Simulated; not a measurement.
## Stability of a relaxed cell of MgZnC₂O₆

Atoms and cell were relaxed at zero pressure (41.0 % in volume from the start). The relaxed cell:

```yaml
crystal:
  lattice:
    - [2.50360, 4.33636, 0.00000]
    - [-2.50360, 4.33636, 0.00000]
    - [0.00000, -2.89091, 6.14804]
  atoms:
    - { symbol: Zn, position: [0.00000, 0.00000, 0.00000] }
    - { symbol: Mg, position: [0.50000, 0.50000, 0.50000] }
    - { symbol: C, position: [0.38869, 0.38869, 0.16608] }
    - { symbol: C, position: [0.61131, 0.61131, 0.83392] }
    - { symbol: O, position: [0.64371, 0.83648, 0.80563] }
    - { symbol: O, position: [0.32545, 0.64371, 0.80563] }
    - { symbol: O, position: [0.83648, 0.32545, 0.80563] }
    - { symbol: O, position: [0.35629, 0.16352, 0.19437] }
    - { symbol: O, position: [0.67455, 0.35629, 0.19437] }
    - { symbol: O, position: [0.16352, 0.67455, 0.19437] }
```

Space group R-3 (No. 148); conventional cell a = 5.007 Å, b = 5.007 Å, c = 18.444 Å, α = 90.00°, β = 90.00°, γ = 120.00°.

Computed with plane-wave PAW DFT: PBE, 420 eV cutoff, 5×5×5 Γ-centred mesh, fermi-dirac occupations of width 0.100 eV. Spin: none; no U, no spin-orbit coupling.

**Question.** What is its formation energy?

**Answer.** -1.249 eV an atom at 0 K against the elements' lowest computed crystals and the free molecules of gases, with no empirical correction.

**Question.** Is it stable against splitting into other phases?

**Answer.** Among the phases that we computed and relaxed alike, the lowest mixture with other formulas is 50 % MgCO3 + 50 % ZnCO3 (shares of atoms). The cell lies 468 meV an atom above it, so it would gain by splitting into them.

The start was: a known structure type with other elements put in, at an estimated volume. An invented cell need not be a known compound.

Caveats: differences under 20 meV an atom lie within the error of meshes and cutoff; the relaxation keeps the start's symmetry, so a distorted cell may lie lower.

The run behind this (10 atoms in its input) needed 2.7 min of wall time on 2 threads of Arm Neoverse V2. Launch command: `dft run input.yaml --threads 2 --pin off --max-ram 3584MiB --backend cpu --events-out ev --progress --plain --runs-dir out`. The host was shared, and the program was a development build.
